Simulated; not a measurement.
Input

```yaml
crystal:
  lattice:
    - [2.6780480767, 0.0, 0.0]
    - [0.0, 2.6780480767, 0.0]
    - [0.0, 0.0, 2.6780480767]
  atoms:
    - { symbol: Pt, position: [0.0, 0.0, 0.0] }
hamiltonian:
  xc: blyp
  pseudopotentials:
    kind: paw
    paw:
      Pt: "pseudopotentials/Pt.paw"
basis:
  ecutwfc: 420
  fft_grid_basis: typed
kpoints:
  mp_grid: { grid: [19, 19, 19], shift: [0, 0, 0] }
magnetization:
  spin_polarized: false
scf:
  occupations: { method: fermi_dirac, width: 0.1 }
```

Output

```
Engine: dft, x86_64-unknown-linux-gnu
Pseudopotentials: kind: paw
Pseudopotential: Pt, paw, valence charge 18, recommended cutoff 420 eV (normal) 
Functional definition: BLYP
  parameter beta = 0.0042
  parameter a = 0.04918
  parameter b = 0.132
  parameter c = 0.2533
  parameter d = 0.349
  exchange = b88_x(beta = beta)
  correlation = lyp_c(a = a, b = b, c = c, d = d)
Crystal: 1 atoms, lattice volume = 19.207 Å³
Basis set: ecut = 420 eV, 389 PW (Γ), exchange–correlation on 36×36×36 points (8 copies of the dense FFT grid, shifted against one another)
Bands: 13, of which v1, the nominal top of the filled ones, is band 9 counted from 1 (8 counted from 0)
Symmetry: 48 space group operations
Space group: Pm-3m (ITA 221), of the structure as read, at distance tolerance 2.7e-5 Å
k-points: 220 of 6859
Non-local potential: Pt, projectors of the file, l = 0: 3, l = 1: 2, l = 2: 2, l = 3: 1
PAW form: soft (Blöchl's): semilocal exchange-correlation on the pseudo side does not see the compensation charge
PAW frozen core: Pt, regenerated for the run's functional, and the local potential with it (the file was generated under x = pbe(κ = 0.804, μ = 0.2195149727645171), c = pbe(β = 0.06672455060314922))
PAW one-centre angular grid: Pt, 590 points (default); XC on 64 Gauss nodes
Initial density: superposition of atomic densities (neutral atoms: chi_scale 0, normalization atom), corrected by the library's trained network
Initial wavefunctions: pseudopotential atomic-orbital guess
Functional: x = b88, c = lyp
SCF iter   1: F=—  HF=-12548.869456 eV  |F-HF|=—  |Δ(HF+E_count)|=         —  Δρ=7.42e-3  dr2=1.04e-2  ethr=1.77e-3  ⟨swp⟩=4.9  Hψ=15263  notcnv=0
SCF iter   2: F=—  HF=-12548.868221 eV  |F-HF|=—  |Δ(HF+E_count)|=   1.24e-3  Δρ=3.66e-3  dr2=2.39e-3  ethr=5.75e-5  ⟨swp⟩=1.0  Hψ=4620  notcnv=0
SCF iter   3: F=—  HF=-12548.867916 eV  |F-HF|=—  |Δ(HF+E_count)|=   3.04e-4  Δρ=5.63e-4  dr2=4.00e-5  ethr=1.33e-5  ⟨swp⟩=2.3  Hψ=3748  notcnv=0
SCF iter   4: F=—  HF=-12548.867929 eV  |F-HF|=—  |Δ(HF+E_count)|=   1.23e-5  Δρ=6.28e-5  dr2=5.60e-7  ethr=2.22e-7  ⟨swp⟩=2.1  Hψ=3831  notcnv=0
iter 5 did not close the SCF: its close was put off for the readings that it lacked (scf_convergence_deferred on its scf_iter line)
SCF iter   5: F=-12548.867929 eV  HF=-12548.867929 eV  |F-HF|=1.20e-9  |Δ(HF+E_count)|=   1.16e-7  Δρ=5.40e-6  dr2=4.08e-9  ethr=3.11e-9  ⟨swp⟩=2.5  Hψ=4582  notcnv=0
SCF iter   6: F=-12548.867929 eV  HF=-12548.867929 eV  |F-HF|=2.18e-11  |Δ(HF+E_count)|=   1.63e-9  Δρ=4.91e-7  dr2=2.35e-11  ethr=2.27e-11  ⟨swp⟩=1.0  Hψ=8236  notcnv=0
SCF 1 converged in 6 iterations: F = -12548.867929 eV  dr2 = 2.35e-11
SCF converged after 6 iterations
Free energy (F): -12548.867929 eV
Harris-Foulkes:  -12548.867929 eV  (|F-HF|=2.18e-11)
Internal energy: -12548.818585 eV  (E = F + TS)
E sigma→0 (E₀):  -12548.843257 eV
Entropy (-TS):   -0.049344 eV (-49.344 meV/atom)
Fermi energy:    17.305507 eV
--- Per-component energies (eV) ---
  E_band       = -223.933512
  E_kinetic    = 637.104942
  E_local      = -1868.005938  (includes V_loc(G=0)·N_el)
  E_nonlocal   = 198.814248
  E_hartree    = 696.169588
  E_xc         = -257.375209
  E_vxc        = -296.450140  (∫ρ·V_xc dr)
  E_paw        = -9484.207375  (= ΣΔE_a)
  E_vpaw       = -287.735768  (= ΣTr[D̂ρ^β])
  E_aug_tail   = 0.000169  (compensation charges beyond the density's cutoff)
  E_ewald      = -2471.458472
  E_core_change = 0.139463  (= ΣΔE_core)
  E_smearing   = -0.049344  (= −TS)
  E_closure    = 0.000000  (closes the sum)
  Σ components = -12548.867929   (vs F -12548.867929, Δ=0.00e0)
```

Run time: the run behind this took 1.5 s (wall time) on 2 threads of Intel Xeon Platinum 8488C (Sapphire Rapids). The host was shared with other jobs. The program was a development build.
